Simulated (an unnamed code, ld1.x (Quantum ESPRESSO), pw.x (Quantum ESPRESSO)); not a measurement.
**From atom to crystal: PAW potential for Mo**

* Element: Mo
* Generator: ld1.x (Quantum ESPRESSO) 7.5
* Type: PAW
* Functional: PBE
* Relativity: scalar-relativistic
* Frozen core: [Ar] 3d10 4s2
* Valence charge: 12
* Reference configuration: 4p6 4d5 5s1 5p0
* Partial waves: 5s (bound): rcut 3.10, rcutus 3.40 bohr; 5s channel at 0.05 Ry: rcut 3.10, rcutus 3.40 bohr; 4p (bound): rcut 2.10, rcutus 2.50 bohr; 5p (bound, empty): rcut 2.10, rcutus 2.50 bohr; 4d (bound): rcut 2.05, rcutus 2.65 bohr; 4d channel at 0.15 Ry: rcut 2.05, rcutus 2.65 bohr
* Local potential: all-electron potential smoothed inside 3.10 bohr (lloc = -1)
* Core correction: a·sin(br)/r model core inside 1.65 bohr
* Augmentation charge: PSQ, inside the norm-conserving radii

Atomic tests: cutoffs needed: 15 Ry and 25 Ry (the cutoffs (Ry, on a coarse ladder) from which the occupation-weighted sum of valence levels, in a spherical-Bessel basis at the reference potential, stays within 10 and 1 mRy of its value at 400 Ry); ghost test: no extra level below or beside the all-electron valence levels (s, p, d, f tested) (spherical-Bessel basis up to 400 Ry, 20 bohr box); configuration tests: test run stopped at test 4 of 7 (negative rho), 3 before it not solved.

Crystal test: diamond Mo in pw.x 7.5, no spin, 8³ k-points, Fermi–Dirac smearing 0.01 Ry, cutoffs 40/320 Ry. The reference is all-electron LAPW (unnamed code) with the same functional, mesh and smearing; V0 and B0 come from Birch–Murnaghan fits to the pressures at five volumes. Errors are pseudo minus all-electron; Δ is the rms difference of the E(V) curves that follow from these fits, minima aligned, over ±6 % about the mean V0. Mesh and smearing are coarse, so the numbers serve the comparison and aren't converged zero-temperature values; the lattice is a test structure that the element need not adopt.

```json
{"V (Å³/atom)": "21.928", "P all-electron (GPa)": "5.94", "P pseudo (GPa)": "11.35"}
{"V (Å³/atom)": "22.505", "P all-electron (GPa)": "2.77", "P pseudo (GPa)": "7.68"}
{"V (Å³/atom)": "23.082", "P all-electron (GPa)": "-0.01", "P pseudo (GPa)": "4.44"}
{"V (Å³/atom)": "23.659", "P all-electron (GPa)": "-2.47", "P pseudo (GPa)": "1.58"}
{"V (Å³/atom)": "24.236", "P all-electron (GPa)": "-4.64", "P pseudo (GPa)": "-0.95"}
```

All-electron: a0 = 5.694 Å (V0 = 23.08 Å³/atom), B0 = 104.7 GPa.

Pseudopotential: mean pressure error (GPa): +4.50; a0 (Å): 5.770; a0 error (%): +1.33; B0 error (%): -0.8; Δ (meV/atom): 21.3. The largest radius (3.40 bohr) exceeds half the bond length (2.33 bohr), so the spheres overlap, which is one possible source of error among others. This is a poor potential for the solid. Atomic configuration tests: test run stopped at test 4 of 7 (negative rho), 3 before it not solved.

Task: At the middle volume, how do free energy and pressure move when the wave cutoff is lowered (ecutrho held at 320 Ry)?

Result:

```tsv
cutoff (Ry)	shift of F (meV/atom)	shift of P (GPa)
18	+373.3	-10.23
24	+25.3	-0.24
32	+8.3	-0.31
```

The run at the middle volume (29 k-points, 12 iterations) took about 24 s on one core of a shared host (Neoverse-V1, 32 threads, 247 GiB, load 10).
